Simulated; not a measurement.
The calculation used DFT PBE, scalar-relativistic, plane waves, PAW. Settings: cutoff 420 eV, Γ-centred meshes spaced at most about 0.3 Å⁻¹, and about 0.25 Å⁻¹ or finer for metals (2π included), Gaussian smearing. No spin polarisation.

These are static total energies at zero pressure.

Question: Which of these relaxed structures of Zn2CdO3 is the lowest in energy?
A.

```cif
data_structure
_symmetry_space_group_name_H-M 'I4/mmm'
_symmetry_Int_Tables_number 139
_cell_length_a 3.2109
_cell_length_b 3.2109
_cell_length_c 13.3170
_cell_angle_alpha 90.000
_cell_angle_beta 90.000
_cell_angle_gamma 90.000
_cell_volume 137.30
loop_
_atom_site_label
_atom_site_type_symbol
_atom_site_symmetry_multiplicity
_atom_site_Wyckoff_symbol
_atom_site_fract_x
_atom_site_fract_y
_atom_site_fract_z
_atom_site_occupancy
Zn1 Zn 4 e 0.50000 0.50000 0.17101 1
Cd1 Cd 2 a 0.00000 0.00000 0.00000 1
O1 O 2 b 0.50000 0.50000 0.00000 1
O2 O 4 e 0.50000 0.50000 0.32515 1
```

B.

```cif
data_structure
_symmetry_space_group_name_H-M 'I-4m2'
_symmetry_Int_Tables_number 119
_cell_length_a 3.3632
_cell_length_b 3.3632
_cell_length_c 14.5197
_cell_angle_alpha 90.000
_cell_angle_beta 90.000
_cell_angle_gamma 90.000
_cell_volume 164.23
loop_
_atom_site_label
_atom_site_type_symbol
_atom_site_symmetry_multiplicity
_atom_site_Wyckoff_symbol
_atom_site_fract_x
_atom_site_fract_y
_atom_site_fract_z
_atom_site_occupancy
Zn1 Zn 4 e 0.50000 0.50000 0.32571 1
Cd1 Cd 2 b 0.50000 0.50000 0.00000 1
O1 O 4 f 0.50000 0.00000 0.40126 1
O2 O 2 c 0.00000 0.50000 0.25000 1
```

C.

```cif
data_structure
_symmetry_space_group_name_H-M 'P-3m1'
_symmetry_Int_Tables_number 164
_cell_length_a 3.1540
_cell_length_b 3.1540
_cell_length_c 7.8171
_cell_angle_alpha 90.000
_cell_angle_beta 90.000
_cell_angle_gamma 120.000
_cell_volume 67.34
loop_
_atom_site_label
_atom_site_type_symbol
_atom_site_symmetry_multiplicity
_atom_site_Wyckoff_symbol
_atom_site_fract_x
_atom_site_fract_y
_atom_site_fract_z
_atom_site_occupancy
Zn1 Zn 2 d 0.33333 0.66667 0.34355 1
Cd1 Cd 1 a 0.00000 0.00000 0.00000 1
O1 O 2 d 0.33333 0.66667 0.80881 1
O2 O 1 b 0.00000 0.00000 0.50000 1
```

D.

```cif
data_structure
_symmetry_space_group_name_H-M 'P6_3mc'
_symmetry_Int_Tables_number 186
_cell_length_a 3.3744
_cell_length_b 3.3744
_cell_length_c 16.7059
_cell_angle_alpha 90.000
_cell_angle_beta 90.000
_cell_angle_gamma 120.000
_cell_volume 164.74
loop_
_atom_site_label
_atom_site_type_symbol
_atom_site_symmetry_multiplicity
_atom_site_Wyckoff_symbol
_atom_site_fract_x
_atom_site_fract_y
_atom_site_fract_z
_atom_site_occupancy
Zn1 Zn 2 b 0.33333 0.66667 0.99524 1
Zn2 Zn 2 b 0.33333 0.66667 0.34019 1
Cd1 Cd 2 b 0.33333 0.66667 0.67038 1
O1 O 2 b 0.33333 0.66667 0.11315 1
O2 O 2 b 0.33333 0.66667 0.45920 1
O3 O 2 b 0.33333 0.66667 0.80394 1
```

Answer: B. The next of these, D, lies 14 meV/atom higher. Forms: B I-4m2; D P6_3mc; C P-3m1; A I4/mmm. Counting O atoms around Cd and Zn (those within 1.25 times the shortest such distance or 1.15 times the sum of covalent radii, 1.27 where that leaves under three; a plus sign parts nearer from farther groups): B has Zn 4, Cd 4; D has Zn 4, Cd 4; C has Zn 6, Cd 6; A has Zn 1+5, Cd 6. All come from invented guesses.

For metals, differences of a few meV/atom aren't resolved. Cells relaxed within their symmetry can be saddle points. Some structure types and database cells were kept out of the candidates from the start, so a known form may be missing.
